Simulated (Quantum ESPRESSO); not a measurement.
# TePt (P-6m2) in Quantum ESPRESSO: reference runs

Reference runs on TePt: the cell as given and a disturbed copy, and energy against volume gives the equilibrium volume and stiffness.

All numbers are computed with Quantum ESPRESSO 7.5; they aren't measurements. Logs are shortened: lines on timing, memory, paths and dates and some standing lists are left out, and cuts for length are marked.

### 1 Starting point

The structure is hexagonal, space group P-6m2 (No. 187). Conventional cell: a = 3.955 Å, b = 3.955 Å, c = 3.860 Å, α = 90.00°, β = 90.00°, γ = 120.00°. Around Pt (site symmetry -6m2) lie 6 Te at 2.99 Å. Te (site symmetry -6m2) is surrounded by 6 Pt at 2.99 Å.

Measurements of this composition are mostly on another form, of space group No. 166.

### 2 Single point, PBE

The input, pw.in:

```
&CONTROL
  calculation = 'scf'
  prefix = 'pwscf'
  outdir = './tmp'
  pseudo_dir = './pseudo'
  tprnfor = .true.
  tstress = .true.
  disk_io = 'nowf'
/
&SYSTEM
  ibrav = 0
  nat = 2
  ntyp = 2
  ecutwfc = 55
  ecutrho = 440
  nbnd = 18
  occupations = 'smearing'
  smearing = 'fd'
  degauss = 0.00367493
/
&ELECTRONS
  conv_thr = 4d-10
  electron_maxstep = 120
  mixing_beta = 0.5
/
ATOMIC_SPECIES
Pt   195.0840 pt_pbe_v1.4.uspp.F.UPF
Te   127.6000 Te_pbe_v1.uspp.F.UPF
CELL_PARAMETERS angstrom
   3.9548758500    0.0000000000    0.0000000000
  -1.9774379300    3.4250229600    0.0000000000
   0.0000000000    0.0000000000    3.8597628900
ATOMIC_POSITIONS crystal
Pt     0.0000000000    0.0000000000    0.0000000000
Te     0.6666666667    0.3333333333    0.5000000000
K_POINTS automatic
8 8 7 0 0 0
```

Potentials or basis: SSSP 1.3 efficiency PBE.

Launch:

```console
$ OMP_NUM_THREADS=1 pw.x -in pw.in > pw.out
```

pw.out:

```text
This program is part of the open-source Quantum ESPRESSO suite
     for quantum simulation of materials; please cite
[... 9 lines left out ...]
     --------------------
     sticks:   dense  smooth     PW     G-vecs:    dense   smooth      PW
     Sum        1675     847    253                54979    19481    3139

     Using Slab Decomposition

     bravais-lattice index     =            0
     lattice parameter (alat)  =       7.4736  a.u.
     unit-cell volume          =     352.8203 (a.u.)^3
     number of atoms/cell      =            2
     number of atomic types    =            2
     number of electrons       =        22.00
     number of Kohn-Sham states=           18
     kinetic-energy cutoff     =      55.0000  Ry
     charge density cutoff     =     440.0000  Ry
     scf convergence threshold =      4.0E-10
     mixing beta               =       0.5000
     number of iterations used =            8  plain     mixing
     Exchange-correlation= SLA  PW   PBE  PBE
                           (   1   4   3   4   0   0   0)

     celldm(1)=   7.473632  celldm(2)=   0.000000  celldm(3)=   0.000000
     celldm(4)=   0.000000  celldm(5)=   0.000000  celldm(6)=   0.000000

     crystal axes: (cart. coord. in units of alat)
               a(1) = (   1.000000   0.000000   0.000000 )
               a(2) = (  -0.500000   0.866025   0.000000 )
               a(3) = (   0.000000   0.000000   0.975950 )

     reciprocal axes: (cart. coord. in units 2 pi/alat)
               b(1) = (  1.000000  0.577350 -0.000000 )
               b(2) = (  0.000000  1.154701  0.000000 )
               b(3) = (  0.000000 -0.000000  1.024642 )

     PseudoPot. # 1 for Pt read from file:
     pt_pbe_v1.4.uspp.F.UPF
     Pseudo is Ultrasoft + core correction, Zval = 16.0
     Generated by new atomic code, or converted to UPF format
     Using radial grid of  985 points,  6 beta functions with:
                l(1) =   0
                l(2) =   0
                l(3) =   1
                l(4) =   1
                l(5) =   2
                l(6) =   2
     Q(r) pseudized with  8 coefficients,  rinner =    1.300   1.300   1.300
                                                       1.300   1.300

     PseudoPot. # 2 for Te read from file:
     Te_pbe_v1.uspp.F.UPF
     Pseudo is Ultrasoft + core correction, Zval =  6.0
     Generated by new atomic code, or converted to UPF format
     Using radial grid of  891 points,  5 beta functions with:
                l(1) =   0
                l(2) =   0
                l(3) =   1
                l(4) =   1
                l(5) =   2
     Q(r) pseudized with  6 coefficients,  rinner =    1.800   1.800   1.800
                                                       1.800   1.800

     atomic species   valence    mass     pseudopotential
     Pt               16.00   195.08400     Pt( 1.00)
     Te                6.00   127.60000     Te( 1.00)

     12 Sym. Ops. (no inversion) found

   Cartesian axes

     site n.     atom                  positions (alat units)
         1        Pt     tau(   1) = (   0.0000000   0.0000000   0.0000000  )
         2        Te     tau(   2) = (   0.5000000   0.2886751   0.4879752  )

     number of k points=    40  Fermi-Dirac smearing, width (Ry)=  0.0037
                       cart. coord. in units 2pi/alat
        k(    1) = (   0.0000000   0.0000000   0.0000000), wk =   0.0044643
        k(    2) = (   0.0000000   0.0000000   0.1463775), wk =   0.0089286
        k(    3) = (   0.0000000   0.0000000   0.2927549), wk =   0.0089286
        k(    4) = (   0.0000000   0.0000000   0.4391324), wk =   0.0089286
        k(    5) = (   0.0000000   0.1443376   0.0000000), wk =   0.0267857
        k(    6) = (   0.0000000   0.1443376   0.1463775), wk =   0.0535714
[... 32 lines left out ...]
        k(   39) = (   0.2500000   0.5773503   0.2927549), wk =   0.0535714
        k(   40) = (   0.2500000   0.5773503   0.4391324), wk =   0.0535714

     Dense  grid:    54979 G-vectors     FFT dimensions: (  50,  50,  50)

     Smooth grid:    19481 G-vectors     FFT dimensions: (  36,  36,  36)

     Initial potential from superposition of free atoms

     starting charge      21.4998, renormalised to      22.0000

     negative rho (up, down):  1.855E-01 0.000E+00
     Starting wfcs are   16 randomized atomic wfcs +    2 random wfcs

     Self-consistent Calculation

     iteration #  1     ecut=    55.00 Ry     beta= 0.50
     Davidson diagonalization with overlap
     ethr =  1.00E-02,  avg # of iterations =  4.8

     negative rho (up, down):  1.709E-01 0.000E+00

     total energy              =    -236.38527333 Ry
     estimated scf accuracy    <       1.63213171 Ry

     iteration #  2     ecut=    55.00 Ry     beta= 0.50
     Davidson diagonalization with overlap
     ethr =  7.42E-03,  avg # of iterations =  2.0
[... 78 lines left out ...]
     iteration # 11     ecut=    55.00 Ry     beta= 0.50
     Davidson diagonalization with overlap
     ethr =  1.47E-11,  avg # of iterations =  2.2

     negative rho (up, down):  1.736E-01 0.000E+00

     End of self-consistent calculation

          k = 0.0000 0.0000 0.0000 (  2435 PWs)   bands (ev):

   -41.9815 -41.8798 -41.8798  -2.6454   6.8747   6.8747   6.9533   7.9539
     7.9539   8.5384  10.4447  10.9020  10.9020  16.1572  16.5006  16.5006
    20.5693  22.0653

          k = 0.0000 0.0000 0.1464 (  2453 PWs)   bands (ev):

   -41.9822 -41.8798 -41.8798  -2.4993   6.3595   6.9313   6.9313   7.8262
     7.8262   7.8931  10.9783  10.9783  11.7661  16.6647  16.6726  16.6726
    20.2009  21.2731
[... 79 lines left out ...]
          k = 0.0000 0.4330 0.4391 (  2434 PWs)   bands (ev):

   -41.9847 -41.8827 -41.8803  -1.1618   4.8912   5.7842   6.3486   7.7882
     8.2505   8.4447   9.1984  10.9734  11.4295  14.9915  16.0800  17.6941
    21.4260  22.9650

          k = 0.0000-0.5774 0.0000 (  2456 PWs)   bands (ev):

   -41.9810 -41.8836 -41.8808  -1.4947   4.0724   6.5396   7.1751   7.7636
     7.8246   8.5911   8.8965  11.4591  12.3850  15.4606  17.1340  18.0079
    20.8354  23.1778

          k = 0.0000-0.5774 0.1464 (  2434 PWs)   bands (ev):

   -41.9817 -41.8835 -41.8808  -1.4130   4.2355   6.3361   7.0942   7.4233
     8.2284   8.5683   9.3897  10.1615  13.2144  14.4557  17.1510  19.3361
    19.9352  21.8826

          k = 0.0000-0.5774 0.2928 (  2428 PWs)   bands (ev):

   -41.9834 -41.8834 -41.8806  -1.2156   4.6381   5.9743   6.5448   7.8461
     8.3380   8.4374   9.2191  10.4629  11.6128  14.6412  17.2707  17.7833
    21.6407  22.1474

          k = 0.0000-0.5774 0.4391 (  2438 PWs)   bands (ev):

   -41.9847 -41.8833 -41.8805  -1.0403   5.0304   5.5893   6.2555   8.2705
     8.3763   8.4669   9.0660   9.8994  11.4739  14.6874  15.7559  17.6426
    22.9522  24.0346

          k = 0.1250 0.2165 0.0000 (  2443 PWs)   bands (ev):

   -41.9813 -41.8812 -41.8803  -2.2626   5.8233   7.0708   7.0751   7.2279
     7.8881   8.8584   9.9235   9.9324  12.5011  15.7868  17.0259  18.3287
    19.2227  22.8162
[... 109 lines left out ...]
          k = 0.2500 0.5774 0.4391 (  2426 PWs)   bands (ev):

   -41.9846 -41.8826 -41.8816  -0.9544   5.2110   5.3970   6.3468   7.9221
     8.4578   8.6695   9.4108   9.8577  10.7122  12.9912  17.4388  19.8297
    21.4407  22.9844

     the Fermi energy is     9.9905 ev

!    total energy              =    -237.15518964 Ry
     estimated scf accuracy    <          3.4E-10 Ry
     smearing contrib. (-TS)   =      -0.00094535 Ry
     internal energy E=F+TS    =    -237.15424429 Ry

     The total energy is F=E-TS. E is the sum of the following terms:
     one-electron contribution =     -79.62232033 Ry
     hartree contribution      =      51.05894318 Ry
     xc contribution           =     -71.15505063 Ry
     ewald contribution        =    -137.43581652 Ry

     convergence has been achieved in  11 iterations

     negative rho (up, down):  1.736E-01 0.000E+00

     Forces acting on atoms (cartesian axes, Ry/au):

     atom    1 type  1   force =     0.00000000    0.00000000    0.00000000
     atom    2 type  2   force =     0.00000000    0.00000000    0.00000000

     Total force =     0.000000     Total SCF correction =     0.000000

     Computing stress (Cartesian axis) and pressure

     negative rho (up, down):  1.736E-01 0.000E+00
          total   stress  (Ry/bohr**3)                   (kbar)     P=     -113.10
  -0.00065834  -0.00000000  -0.00000000          -96.85       -0.00       -0.00
  -0.00000000  -0.00065834   0.00000000           -0.00      -96.85        0.00
   0.00000000   0.00000000  -0.00098993            0.00        0.00     -145.62

=------------------------------------------------------------------------------=
   JOB DONE.
=------------------------------------------------------------------------------=
```

It took 29 s on 1 thread of Arm Neoverse V2, shared host; peak memory 0.25 GiB.

Results:

```yaml
Free_energy: -3226.6607 eV
Pressure: -11.3 GPa
Band_gap_on_the_k_mesh: none (metal or under the smearing width)
```

Levels at points of the mesh, in eV from the Fermi level:
```tsv
k point	band 8	band 9	band 10	band 11	band 12	band 13	band 14	band 15
(0.00, 0.00, 0.00)	-2.04	-2.04	-1.45	0.45	0.91	0.91	6.17	6.51
(0.00, -0.50, 0.00)	-2.23	-2.17	-1.40	-1.09	1.47	2.39	5.47	7.14
```

Spin-orbit coupling is left out, which matters for the levels of Pt, Te.

### 3 Single point, PBE (atoms moved at random, drawn with an rms of 0.05 Å)

pw.in, as its differences from that of step 2:

```diff
@@ -33,4 +33,4 @@
 ATOMIC_POSITIONS crystal
-Pt     0.0000000000    0.0000000000    0.0000000000
-Te     0.6666666667    0.3333333333    0.5000000000
+Pt     0.0085090000    0.0033000000   -0.0137050000
+Te     0.6513250000    0.3293910000    0.5054590000
 K_POINTS automatic
```

Potentials or basis: SSSP 1.3 efficiency PBE.

Launch:

```console
$ OMP_NUM_THREADS=1 pw.x -in pw.in > pw.out
```

pw.out:

```text
This program is part of the open-source Quantum ESPRESSO suite
     for quantum simulation of materials; please cite
[... 6 lines left out ...]
     --------------------
     sticks:   dense  smooth     PW     G-vecs:    dense   smooth      PW
     Sum        1675     847    253                54979    19481    3139

     Using Slab Decomposition

     bravais-lattice index     =            0
     lattice parameter (alat)  =       7.4736  a.u.
     unit-cell volume          =     352.8203 (a.u.)^3
     number of atoms/cell      =            2
     number of atomic types    =            2
     number of electrons       =        22.00
     number of Kohn-Sham states=           18
     kinetic-energy cutoff     =      55.0000  Ry
     charge density cutoff     =     440.0000  Ry
     scf convergence threshold =      4.0E-10
     mixing beta               =       0.5000
     number of iterations used =            8  plain     mixing
     Exchange-correlation= SLA  PW   PBE  PBE
                           (   1   4   3   4   0   0   0)

     celldm(1)=   7.473632  celldm(2)=   0.000000  celldm(3)=   0.000000
     celldm(4)=   0.000000  celldm(5)=   0.000000  celldm(6)=   0.000000

     crystal axes: (cart. coord. in units of alat)
               a(1) = (   1.000000   0.000000   0.000000 )
               a(2) = (  -0.500000   0.866025   0.000000 )
               a(3) = (   0.000000   0.000000   0.975950 )

     reciprocal axes: (cart. coord. in units 2 pi/alat)
               b(1) = (  1.000000  0.577350 -0.000000 )
               b(2) = (  0.000000  1.154701  0.000000 )
               b(3) = (  0.000000 -0.000000  1.024642 )

     PseudoPot. # 1 for Pt read from file:
     pt_pbe_v1.4.uspp.F.UPF
     Pseudo is Ultrasoft + core correction, Zval = 16.0
     Generated by new atomic code, or converted to UPF format
     Using radial grid of  985 points,  6 beta functions with:
                l(1) =   0
                l(2) =   0
                l(3) =   1
                l(4) =   1
                l(5) =   2
                l(6) =   2
     Q(r) pseudized with  8 coefficients,  rinner =    1.300   1.300   1.300
                                                       1.300   1.300

     PseudoPot. # 2 for Te read from file:
     Te_pbe_v1.uspp.F.UPF
     Pseudo is Ultrasoft + core correction, Zval =  6.0
     Generated by new atomic code, or converted to UPF format
     Using radial grid of  891 points,  5 beta functions with:
                l(1) =   0
                l(2) =   0
                l(3) =   1
                l(4) =   1
                l(5) =   2
     Q(r) pseudized with  6 coefficients,  rinner =    1.800   1.800   1.800
                                                       1.800   1.800

     atomic species   valence    mass     pseudopotential
     Pt               16.00   195.08400     Pt( 1.00)
     Te                6.00   127.60000     Te( 1.00)

     No symmetry found

   Cartesian axes

     site n.     atom                  positions (alat units)
         1        Pt     tau(   1) = (   0.0068590   0.0028579  -0.0133754  )
         2        Te     tau(   2) = (   0.4866295   0.2852610   0.4933029  )

     number of k points=   226  Fermi-Dirac smearing, width (Ry)=  0.0037

     Number of k-points >= 100: set verbosity='high' to print them.

     Dense  grid:    54979 G-vectors     FFT dimensions: (  50,  50,  50)

     Smooth grid:    19481 G-vectors     FFT dimensions: (  36,  36,  36)

     Initial potential from superposition of free atoms

     starting charge      21.4998, renormalised to      22.0000

     negative rho (up, down):  1.883E-01 0.000E+00
     Starting wfcs are   16 randomized atomic wfcs +    2 random wfcs

     Self-consistent Calculation

     iteration #  1     ecut=    55.00 Ry     beta= 0.50
     Davidson diagonalization with overlap
     ethr =  1.00E-02,  avg # of iterations =  4.8

     negative rho (up, down):  1.737E-01 0.000E+00

     total energy              =    -236.38496816 Ry
     estimated scf accuracy    <       1.63424889 Ry

     iteration #  2     ecut=    55.00 Ry     beta= 0.50
     Davidson diagonalization with overlap
     ethr =  7.43E-03,  avg # of iterations =  2.0

     negative rho (up, down):  1.773E-01 0.000E+00

     total energy              =    -236.92701634 Ry
     estimated scf accuracy    <       1.86432165 Ry

     iteration #  3     ecut=    55.00 Ry     beta= 0.50
     Davidson diagonalization with overlap
     ethr =  7.43E-03,  avg # of iterations =  1.0

     negative rho (up, down):  1.762E-01 0.000E+00

     total energy              =    -237.14348870 Ry
     estimated scf accuracy    <       0.03197608 Ry

     iteration #  4     ecut=    55.00 Ry     beta= 0.50
     Davidson diagonalization with overlap
     ethr =  1.45E-04,  avg # of iterations =  2.4
[... 46 lines left out ...]
     negative rho (up, down):  1.764E-01 0.000E+00

     total energy              =    -237.15580805 Ry
     estimated scf accuracy    <       0.00000017 Ry

     iteration # 10     ecut=    55.00 Ry     beta= 0.50
     Davidson diagonalization with overlap
     ethr =  7.55E-10,  avg # of iterations =  1.5

     negative rho (up, down):  1.764E-01 0.000E+00

     total energy              =    -237.15580808 Ry
     estimated scf accuracy    <          2.9E-09 Ry

     iteration # 11     ecut=    55.00 Ry     beta= 0.50
     Davidson diagonalization with overlap
     ethr =  1.32E-11,  avg # of iterations =  3.3

     negative rho (up, down):  1.764E-01 0.000E+00

     End of self-consistent calculation

     Number of k-points >= 100: set verbosity='high' to print the bands.

     the Fermi energy is    10.0082 ev

!    total energy              =    -237.15580808 Ry
     estimated scf accuracy    <          1.9E-11 Ry
     smearing contrib. (-TS)   =      -0.00094418 Ry
     internal energy E=F+TS    =    -237.15486390 Ry

     The total energy is F=E-TS. E is the sum of the following terms:
     one-electron contribution =     -79.72247236 Ry
     hartree contribution      =      51.10693834 Ry
     xc contribution           =     -71.15927130 Ry
     ewald contribution        =    -137.38005859 Ry

     convergence has been achieved in  11 iterations

     negative rho (up, down):  1.764E-01 0.000E+00

     Forces acting on atoms (cartesian axes, Ry/au):

     atom    1 type  1   force =     0.00355993    0.00096880   -0.00401158
     atom    2 type  2   force =    -0.00355993   -0.00096880    0.00401158

     Total force =     0.007708     Total SCF correction =     0.000003

     Computing stress (Cartesian axis) and pressure

     negative rho (up, down):  1.764E-01 0.000E+00
          total   stress  (Ry/bohr**3)                   (kbar)     P=     -110.48
  -0.00065012  -0.00003933  -0.00001451          -95.64       -5.79       -2.13
  -0.00003933  -0.00063336  -0.00000599           -5.79      -93.17       -0.88
  -0.00001451  -0.00000599  -0.00096965           -2.13       -0.88     -142.64

=------------------------------------------------------------------------------=
   JOB DONE.
=------------------------------------------------------------------------------=
```

Wall time 2.1 min (1 thread of Arm Neoverse V2, shared host); peak memory 0.37 GiB.

Results:

| Item | Value |
| --- | --- |
| Free energy | -3226.6691 eV |
| Pressure | -11.0 GPa |
| Largest force | 0.140 eV/Å |
| Band gap on the k mesh | none (metal or under the smearing width) |

Forces in eV/Å, atoms in the order of the input:
```
Pt   0.092  0.025 -0.103
Te  -0.092 -0.025  0.103
```

Levels at points of the mesh, in eV from the Fermi level:
| k point | band 7 | band 8 | band 9 | band 10 | band 11 | band 12 | band 13 | band 14 | band 15 | band 16 |
| --- | --- | --- | --- | --- | --- | --- | --- | --- | --- | --- |
| (0.00, 0.00, 0.00) | -3.09 | -2.15 | -2.00 | -1.40 | 0.40 | 0.81 | 1.04 | 6.08 | 6.35 | 6.73 |
| (0.00, -0.50, 0.00) | -2.91 | -2.36 | -2.08 | -1.41 | -1.07 | 1.38 | 2.36 | 5.49 | 7.15 | 8.02 |
| (0.50, -0.50, 0.00) | -2.91 | -2.40 | -2.11 | -1.39 | -1.05 | 1.30 | 2.31 | 5.51 | 7.21 | 8.03 |
| (-0.50, 0.00, 0.00) | -2.80 | -2.29 | -2.02 | -1.48 | -1.16 | 1.62 | 2.52 | 5.41 | 6.95 | 8.04 |

Spin-orbit coupling is left out, which matters for the levels of Pt, Te.

(Continued in part 2 of 2.)
